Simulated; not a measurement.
# YAl₅P₆O₂₄: Al-27 NMR of the central transition

Cell: an entry of the Crystallography Open Database (COD; perhaps a calculated or model structure), relaxed with PBE at fixed cell and then changed (atom 5 (Al) replaced by Y, ions relaxed).

Space group Pm (No. 6); a = 4.8904, b = 9.0682, c = 10.9793 Å.

| site | Wyckoff | site symmetry | x | y | z |
| --- | --- | --- | --- | --- | --- |
| Al1 | 2c | 1 | 0.5153 | 0.7522 | 0.4996 |
| Al3 | 1a | m | 0.2737 | 0.0000 | 0.1669 |
| Al4 | 1b | m | 0.7461 | 0.5000 | 0.1799 |
| Y | 1a | m | 0.6879 | 0.0000 | 0.8185 |
| Al6 | 1b | m | 0.2701 | 0.5000 | 0.8359 |
| P7 | 2c | 1 | 0.0123 | 0.7437 | 0.0072 |
| P9 | 1a | m | 0.1729 | 0.0000 | 0.6447 |
| P10 | 1b | m | 0.7757 | 0.5000 | 0.6682 |
| P11 | 1a | m | 0.7780 | 0.0000 | 0.3299 |
| P12 | 1b | m | 0.2385 | 0.5000 | 0.3401 |
| O13 | 1a | m | 0.0878 | 0.0000 | 0.3036 |
| O14 | 1b | m | 0.9277 | 0.5000 | 0.3176 |
| O15 | 1a | m | 0.8599 | 0.0000 | 0.6345 |
| O16 | 1b | m | 0.0830 | 0.5000 | 0.6991 |
| O17 | 1a | m | 0.2410 | 0.0000 | 0.7835 |
| O18 | 1b | m | 0.6138 | 0.5000 | 0.7894 |
| O19 | 1a | m | 0.6218 | 0.0000 | 0.2071 |
| O20 | 1b | m | 0.3957 | 0.5000 | 0.2171 |
| O21 | 2c | 1 | 0.2031 | 0.8475 | 0.0777 |
| O22 | 2c | 1 | 0.8439 | 0.6532 | 0.0979 |
| O23 | 2c | 1 | 0.8058 | 0.8242 | 0.9266 |
| O24 | 2c | 1 | 0.2039 | 0.6515 | 0.9266 |
| O29 | 2c | 1 | 0.2980 | 0.1397 | 0.5881 |
| O30 | 2c | 1 | 0.7133 | 0.3591 | 0.5956 |
| O31 | 2c | 1 | 0.7109 | 0.1409 | 0.4010 |
| O32 | 2c | 1 | 0.3067 | 0.3603 | 0.4119 |

One atom of each set is listed; the run and its k-mesh use a cell of 36 atoms with edges of 4.89, 10.98, 9.07 Å.

Level of theory: DFT, PBE, plane waves and PAW, scalar-relativistic, 420 eV cutoff, Γ-centred 5×2×3 k-points, Fermi–Dirac smearing 0.02 eV.

Al-27 has I = 5/2 and Q = 146.6 mb (Pyykkö 2018); at 14.1 T its Larmor frequency is ν₀ = 156.6 MHz. Only the quadrupole interaction is simulated: positions count from each site's isotropic chemical shift, and J coupling is left out, as are shift anisotropy and dipolar coupling, which fast spinning averages.

Task: Give C_Q, η, the quadrupolar product P_Q = |C_Q|(1 + η²/3)^½, the second-order isotropic shift and the breadth of the pattern (fast magic-angle spinning) for each Al site.

Result: 

```csv
site,first shell,C_Q (MHz),η,P_Q (MHz),δ_QIS (ppm),breadth (kHz)
Al1,4 O at 1.73–1.75 Å,-3.15,0.96,3.59,-3.16,1.09
Al3,4 O at 1.73–1.76 Å,-2.73,0.37,2.79,-1.91,0.690
Al4,4 O at 1.72–1.76 Å,-3.47,0.27,3.51,-3.02,1.08
Al6,4 O at 1.73–1.76 Å,-3.96,0.45,4.10,-4.11,1.49
```

δ_QIS = −(ν_Q²/30ν₀²)[I(I+1) − 3/4](1 + η²/3) × 10⁶ ppm with ν_Q = 3|C_Q|/[2I(2I−1)]; it falls as 1/B₀² in ppm, and the breadth as 1/B₀ in kHz.

The relaxation (9 steps) took 2.6 min of wall time (9.4 min of CPU time) and 2 GiB at its peak, on 4 threads of Intel Xeon 6975P-C (Granite Rapids) (x86_64; 90 cores open to the job, memory cap 8.0 GiB, no GPU), a shared host with a load of 0.6 a core.
